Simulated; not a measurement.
These are results of DFT PBE, scalar-relativistic, plane waves, PAW, not measurements. Each cell gets a short relaxation within its symmetry: 420 eV, a coarse mesh through Γ, smearing of 0.15 eV, at most 16 steps to 0.08 eV/Å and 0.8 GPa. Magnetic atoms start with parallel moments. Energies are free energies per atom, good to about 0.1 eV/atom between metallic cells, end volumes are rough, and groups of ends are read at 0.1 Å.

Two unrelaxed guesses for NiF₄:

A.

```
CELL_PARAMETERS angstrom
3.01682 0.00000 0.00000
-1.50841 2.61264 0.00000
0.00000 0.00000 6.94939
ATOMIC_POSITIONS crystal
Ni 0.00000 0.00000 0.00000
F 0.33333 0.66667 0.86080
F 0.66667 0.33333 0.86080
F 0.66667 0.33333 0.13920
F 0.33333 0.66667 0.13920
```

B.

```
CELL_PARAMETERS angstrom
2.77078 -3.68939 0.00000
2.77078 3.68939 0.00000
-0.03042 0.00000 2.95775
ATOMIC_POSITIONS crystal
Ni 0.00000 0.00000 0.00000
F 0.76871 0.23129 0.00000
F 0.21554 0.21554 0.50453
F 0.78446 0.78446 0.49547
F 0.23129 0.76871 0.00000
```

Problem. Does the order of the two change on relaxation?

Solution. As given, B is lower by 2.53 eV/atom. Relaxed, B is lower by 1.02 eV/atom, so the order holds. A goes from P6/mmm at 11.0 Å³/atom to P6/mmm at 13.1 Å³/atom and gains 1.52 eV/atom. B goes from C2/m at 12.1 Å³/atom to Cmmm at 13.7 Å³/atom and gains 0.02 eV/atom. The closest pair in A goes from F–F at 1.74 Å to F–F at 2.10 Å. The closest pair in B goes from Ni–F at 1.71 Å to Ni–F at 1.74 Å. At the end: counting F atoms around Ni (those within 1.25 times the shortest such distance or 1.15 times the sum of covalent radii; a plus sign parts nearer from farther groups; the shortest distance is added where it is long for a bond), A has Ni 12 from 2.4 Å and B has Ni 2+4.

Weakly bound directions are ill-defined at this level, which has no dispersion term (P6/mmm, Cmmm), and this can change margins and order among such cells. No Hubbard U is applied to the 3d shell of Ni. Other magnetic orders may lie lower.

Of two of the runs behind this (PBE cell relaxation; inputs of 5 atoms), the shorter took 35 s of wall time and the longer 51 s, on one thread of Arm Neoverse V1. Launch command: `dft run input.yaml --threads 1 --pin off --max-ram 2560MiB --backend cpu --events-out ev --progress --plain --runs-dir out`. The hosts were shared with other jobs. The program was a development build.
